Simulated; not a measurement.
Method: DFT PBE, scalar-relativistic, plane waves, PAW, and for the lanthanide a 4f-in-core norm-conserving potential. Cutoff 690 eV, Γ-centred meshes of about 0.25 Å⁻¹ or finer for metals and 0.3 Å⁻¹ for insulators (2π included), Gaussian smearing. No spin polarisation.

Temperature and zero-point effects are left out.

Compare these two cells of TmPt2, each relaxed at this level.

A. Space group P6/mmm (No. 191), hexagonal, a = 4.428 Å, c = 3.580 Å. Tm has 12 Pt at 3.12 Å and 2 Tm at 3.58 Å; around Pt lie 3 Pt at 2.56 Å and 6 Tm at 3.12 Å.

B. Space group I4/mmm (No. 139), tetragonal, a = 3.541 Å, c = 9.019 Å. Tm has 10 Pt at 2.91–3.03 Å and 4 Tm at 3.54 Å; around Pt lie 5 Tm at 2.91–3.03 Å, 5 Pt at 2.94–2.96 Å and 4 Pt at 3.54 Å.

**Question.** Which would you expect to be lower, and how large is the difference?

**Answer.** A is lower, by 39 meV/atom. A has space group P6/mmm (No. 191), 20.3 Å³/atom and no gap on its mesh; B has the MoSi2 (C11b) type, space group I4/mmm (No. 139), 18.8 Å³/atom and no gap. Counting all near atoms (those within 1.25 times the shortest distance at each site; a plus sign parts nearer from farther groups), A has Tm 12+2, Pt 3+6 and B has Tm 10+4, Pt 10+4. The lower one is the more open, so pressure narrows the difference. Both come from trial cells of a structure search, whose lowest cell (cubic Laves (C15) type, Fd-3m, 18.6 Å³/atom) lies 152 meV/atom below the lower of the two. The part of the Crystallography Open Database at hand lists TmPt2 in space group No. 227, which no cell shown has.

Spin–orbit coupling, which can matter for Pt, is left out. Cells relaxed within their symmetry can be saddle points. Some types were kept out of the candidates beforehand, so the set may lack a known form.

The lanthanide is trivalent by construction, without f bands, f moments or other valences.

Run times: 3 of the runs behind this (PBE cell relaxation; inputs of 3 to 6 atoms) took 67 s to 2.3 min of wall time each, on one thread of Arm Neoverse V2. Launch command: `dft run input.yaml --threads 1 --pin off --max-ram 2816MiB --backend cpu --events-out ev --progress --plain --runs-dir out`. The hosts were shared, so the times are rough. The program was a development build.
